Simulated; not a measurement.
The cell is GaP (wurtzite); cell and atoms were relaxed with r2SCAN. The symmetry is P6_3mc (No. 186, hexagonal); conventional cell a = 3.842 Å, c = 6.337 Å, 20.25 Å³ an atom. Ga has 4 P at 2.36–2.37 Å; P has 4 Ga at 2.36–2.37 Å.

```cif
data_structure
_symmetry_space_group_name_H-M 'P 1'
_symmetry_Int_Tables_number 1
_cell_length_a 3.8421
_cell_length_b 3.8421
_cell_length_c 6.3370
_cell_angle_alpha 90.000
_cell_angle_beta 90.000
_cell_angle_gamma 120.000
_cell_volume 81.01
loop_
_atom_site_label
_atom_site_type_symbol
_atom_site_fract_x
_atom_site_fract_y
_atom_site_fract_z
_atom_site_occupancy
Ga1 Ga 0.33333 0.66667 0.00059 1
Ga2 Ga 0.66667 0.33333 0.50059 1
P1 P 0.33333 0.66667 0.37441 1
P2 P 0.66667 0.33333 0.87441 1
```

The questions ask for values computed with a plane-wave code on this geometry. Simulation only: spin-unpolarised, and no claim that this is the phase found in nature.

Given (12×12×4 mesh): PBE gives a direct gap of 1.37 eV at Γ.

Question: Estimate the gap with LDA on 12×12×4.

Answer: LDA gives a direct gap of 1.20 eV at Γ. The gap differs by -0.17 eV from PBE's.

Question: What does r2SCAN give for the gap (12×12×4 mesh)?

Answer: r2SCAN gives a direct gap of 1.74 eV at Γ. The gap differs by +0.37 eV from PBE's.

Question: How does the gap change from PBE to HSE06 (6×6×4)?

Answer: HSE06 gives a direct gap of 2.18 eV at Γ. The gap differs by +0.81 eV from PBE's.

Question: How does the gap change from PBE to PBE0 (6×6×4)?

Answer: The PBE0 gap is direct at Γ: 2.83 eV. The gap differs by +1.46 eV from PBE's.

Question: Roughly how does the cost of the HSE06 run (6×6×4) compare with r2SCAN's (12×12×4)?

Answer: About 11 times as much (4 core-minutes against 22 core-seconds, on a shared machine).

The meshes of the hybrids are coarse, so their gaps aren't converged to the digits shown.
